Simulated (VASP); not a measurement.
A run of VASP 6.6.1 is set up as follows.

Contents of INCAR:

```
SYSTEM = MgSe
ALGO = Fast ; EDIFF = 1E-6
ENCUT = 520 ; GGA = PE
ISIF = 2 ; ISMEAR = -1
LASPH = .TRUE. ; LCHARG = .TRUE.
LELF = .TRUE. ; LREAL = Auto
LVHAR = .TRUE. ; LWAVE = .FALSE.
NBANDS = 46 ; NELM = 100
PREC = Accurate ; SIGMA = 0.086
```

Contents of KPOINTS:

```
k-points
0
G
  3 3 3
  0 0 0
```

File POSCAR:

```
MgSe
1.0
    7.6920825060      0.0000000000      0.0000000000
   -3.8460412530      6.6615388582      0.0000000000
    0.0000000000      0.0000000000      6.4160308840
Mg Se
8 8
Direct
    0.0223192122      0.0045650113      0.0162295042
   -0.0243270292     -0.0549322023      0.5166538410
   -0.0141928695      0.4676216812     -0.0141316340
    0.0118367071      0.4971384346      0.5179939218
    0.5217448699     -0.0051999997      0.0072466921
    0.5041044488      0.0166009690      0.4959492960
    0.4648893188      0.4707398796     -0.0112200208
    0.4990758583      0.5362726355      0.4797451969
    0.1422480848      0.3222357545      0.2430038178
    0.3315420368      0.1816365596      0.7689140045
    0.1490978316      0.8151994780      0.2573464857
    0.3496490331      0.6852503749      0.7434206733
    0.6436101207      0.3359103726      0.2356068771
    0.8592931557      0.1581046095      0.7337008012
    0.6800842296      0.8538774780      0.2361004845
    0.8489536503      0.6684656646      0.7793009557
```

Potentials or basis: VASP PAW PBE potentials, release 64 (Mg, Se).

Run with:

```bash
$ cat potpaw_PBE.64/Mg/POTCAR potpaw_PBE.64/Se/POTCAR > POTCAR
$ mpirun -np 1 vasp_std > vasp.out
```

(1) What does it give for the band gap on the k mesh?

(2) What does it give for the pressure?

(3) Predict the largest force.

Answers

(1) 2.01 eV, direct.

(2) 2.9 GPa.

(3) 2.066 eV/Å.

Caveat: an odd mesh through Γ misses points on the zone boundary, where band edges often lie; forces of over 1 eV/Å show positions far from the minimum, so gaps and moduli don't describe the material at rest.

The PBE single point behind this (16 atoms in its input) needed 4.5 min of wall time on one MPI rank of Intel Xeon Platinum 8259CL (Skylake/Cascade Lake). The host was shared, so the time is rough.
